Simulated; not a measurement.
A relaxed cell of Y3ScO6 is given with its symmetry left out. The cell was found from a structure generator's guess, not taken from experiment.

The calculation used DFT PBE, scalar-relativistic, plane waves, PAW. Cutoff 420 eV, Γ-centred mesh, Gaussian smearing, no spin polarisation.

```yaml
crystal:
  lattice:
    - [1.81711, 1.04911, 12.10918]
    - [-1.81711, 1.04911, 12.10918]
    - [0.00000, -2.09821, 12.10918]
  atoms:
    - { symbol: Y, position: [0.83942, 0.83942, 0.83942] }
    - { symbol: Y, position: [0.67462, 0.67462, 0.67462] }
    - { symbol: Y, position: [0.09080, 0.09080, 0.09080] }
    - { symbol: Sc, position: [0.25228, 0.25228, 0.25228] }
    - { symbol: O, position: [0.91070, 0.91070, 0.91070] }
    - { symbol: O, position: [0.74341, 0.74341, 0.74341] }
    - { symbol: O, position: [0.19291, 0.19291, 0.19291] }
    - { symbol: O, position: [0.02844, 0.02844, 0.02844] }
    - { symbol: O, position: [0.30632, 0.30632, 0.30632] }
    - { symbol: O, position: [0.46921, 0.46921, 0.46921] }
```

The zero of energy is the elements' standard structures at the same level (O₂ as a molecule); no fitted shifts are applied.

(1) Find its symmetry and describe it.

(2) What is its formation energy per atom?

(3) Is it a metal?

## Answers

(1) R3m (No. 160). Conventional cell: a = 3.634 Å, c = 36.328 Å. Y on its first site is surrounded by 3 O at 2.22 Å, 4 O at 2.49–2.59 Å, 1 O at 3.49 Å and 3 Sc at 3.57 Å; Y on its second site has 3 O at 2.23 Å, 4 O at 2.45–2.50 Å, 9 Y at 3.63–3.67 Å and 3 Sc at 3.85 Å; Sc has 1 O at 1.96 Å, 4 O at 2.12–2.16 Å, 3 Y at 3.57 Å, 6 Sc at 3.63 Å and 3 Y at 3.85 Å; O on its first site is surrounded by 3 Sc at 2.12 Å and 1 Y at 2.59 Å; 6 more sites not described.

(2) −3.488 eV/atom. Whether it is stable depends on the other phases of the system, which aren't compared here.

(3) No, the gap on the 6×6×6 mesh is 2.98 eV.

The last run used a 6×6×6 mesh for its 10-atom cell and Gaussian smearing of 0.02 eV. Kohn–Sham gaps at this level usually fall short of measured ones. This cell was reached by moving the atoms of another relaxed cell at random and relaxing again, last within the group found; it had no such test of its own.

Wall times with 10 atoms in the input, where recorded: PBE single point, 8.7 s; PBE cell relaxation, 32 s. They ran on 4 threads of Intel Xeon at 2.7 GHz. Launch command: `dft run input.yaml --threads 4 --pin off --max-ram 8192MiB --backend cpu --events-out ev --progress --plain --runs-dir out`. This isn't a like-for-like benchmark. The hosts were shared, so the times are rough. The program was a development build.
